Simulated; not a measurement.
Two free-standing sheets computed with an electronic-structure code: SnF2 (2H monolayer, relaxed with r2SCAN, a = 3.599 Å); ZrS2 (1T monolayer, relaxed with r2SCAN, a = 3.693 Å). Levels count from the vacuum; they are Kohn-Sham or hybrid levels of free sheets, without interface dipoles, strain from stacking or quasiparticle shifts. No magnetic order and no zero-point or thermal terms; whether a cell exists isn't addressed.

```json
{"level": "PBE", "SnF2 valence top (eV)": "-6.96", "SnF2 conduction bottom (eV)": "-4.62", "ZrS2 valence top (eV)": "-6.49", "ZrS2 conduction bottom (eV)": "-5.23"}
{"level": "r2SCAN", "SnF2 valence top (eV)": "-7.14", "SnF2 conduction bottom (eV)": "-4.61", "ZrS2 valence top (eV)": "-6.82", "ZrS2 conduction bottom (eV)": "-5.23"}
{"level": "HSE06", "SnF2 valence top (eV)": "-7.66", "SnF2 conduction bottom (eV)": "-4.51", "ZrS2 valence top (eV)": "-7.13", "ZrS2 conduction bottom (eV)": "-5.06"}
{"level": "HSE06+SOC", "SnF2 valence top (eV)": "-7.64", "SnF2 conduction bottom (eV)": "-4.53", "ZrS2 valence top (eV)": "-7.08", "ZrS2 conduction bottom (eV)": "-5.06"}
{"level": "PBE0", "SnF2 valence top (eV)": "-8.04", "SnF2 conduction bottom (eV)": "-4.18", "ZrS2 valence top (eV)": "-7.48", "ZrS2 conduction bottom (eV)": "-4.72"}
```

(1) Work out the band offsets of the pair with HSE06+SOC.

(2) Which type of alignment is that, and where do carriers collect?

(3) What is the lattice mismatch?

(4) Do the edges of SnF2 straddle the water redox levels at pH 0, −4.44 and −5.67 eV?

## Answers

(1) Valence offset: -7.08 − (-7.64) = 0.56 eV, with ZrS2 on top. Conduction offset: |-4.53 − (-5.06)| = 0.53 eV, with ZrS2 lower.

(2) Type I: both edges of ZrS2 lie inside the gap of SnF2, so electrons and holes collect in ZrS2. All levels in the table give this type.

(3) (3.693 − 3.599)/3.599 = +2.6 %, so a stack forms a moiré pattern or strains both layers.

(4) The conduction bottom, -4.53 eV, lies 0.09 eV below H⁺/H₂, and the valence top, -7.64 eV, 1.97 eV below O₂/H₂O: too close to call, since an edge lies within 0.15 eV of a redox level.

Only the levels marked +SOC include spin-orbit coupling.

The meshes of the hybrids are coarse, so their gaps aren't converged to the digits shown.

For some runs the program warns that the potential is rough where the density is thin, which bears on empty states near the vacuum.

Timing: 14 timed runs behind this (inputs of 3 atoms) took 4.4 s to 2 min of wall time each (median 26 s), on 2 threads of AMD EPYC 7R13 (Zen 3), plus one NVIDIA H100 GPU for 10 of the runs. Among them: PBE band structure (2 runs), 4.4 to 6.6 s each on 2 threads; r2SCAN relaxation (2 runs), 8 to 40 s each on one NVIDIA H100 GPU, with 2 threads; PBE0 single point (2 runs), 25 to 38 s each on one NVIDIA H100 GPU, with 2 threads; PBE relaxation (2 runs), 6.7 s to 2 min each on one NVIDIA H100 GPU, with 2 threads. The times give a sense of scale, and aren't a controlled comparison. The hosts were shared with other jobs. The program was a development build.
